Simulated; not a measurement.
Theory: DFT PBE, scalar-relativistic, plane waves, PAW. Settings: cutoff 420 eV, Γ-centred meshes spaced at most about 0.3 Å⁻¹, and about 0.25 Å⁻¹ or finer for metals (2π included), Gaussian smearing. No spin polarisation.

Temperature and zero-point effects are left out.

Task: Order these relaxed structures of RbAl₂ by energy, lowest first, with the energy over the lowest of them.
A.

```
CELL_PARAMETERS angstrom
4.53837 0.00000 0.00000
-2.26918 3.93034 0.00000
0.00000 0.00000 5.95531
ATOMIC_POSITIONS crystal
Rb 0.00000 0.00000 0.00000
Al 0.33333 0.66667 0.50000
Al 0.66667 0.33333 0.50000
```

B.

```
CELL_PARAMETERS angstrom
5.76933 0.00000 0.00000
-2.88466 4.99638 0.00000
0.00000 0.00000 3.00658
ATOMIC_POSITIONS crystal
Rb 0.00000 0.00000 0.50000
Al 0.66667 0.33333 0.00000
Al 0.33333 0.66667 0.50000
```

C.

```
CELL_PARAMETERS angstrom
6.81099 0.00000 0.00000
0.00000 6.81099 0.00000
0.00000 0.00000 2.96677
ATOMIC_POSITIONS crystal
Rb 0.00000 0.00000 0.00000
Al 0.50000 0.00000 0.50000
Al 0.00000 0.50000 0.50000
```

Result: A (0 meV/atom), B (384 meV/atom), C (839 meV/atom). Forms: A AlB2 type, P6/mmm; B P-6m2; C P4/mmm. Counting all near atoms (those within 1.25 times the shortest distance at each site; a plus sign parts nearer from farther groups; a slash parts the counts of unlike sites): A has Rb 12+6, Al 3; B has Rb 2+9, Al 2+9/2+12; C has Rb 2, Al 2. All come from invented guesses. Even the lowest of the cells shown lies +0.26 eV/atom against the elements.

Cells relaxed within their symmetry can be saddle points. Some candidate types were left out of the draw beforehand, so a known form may be missing.
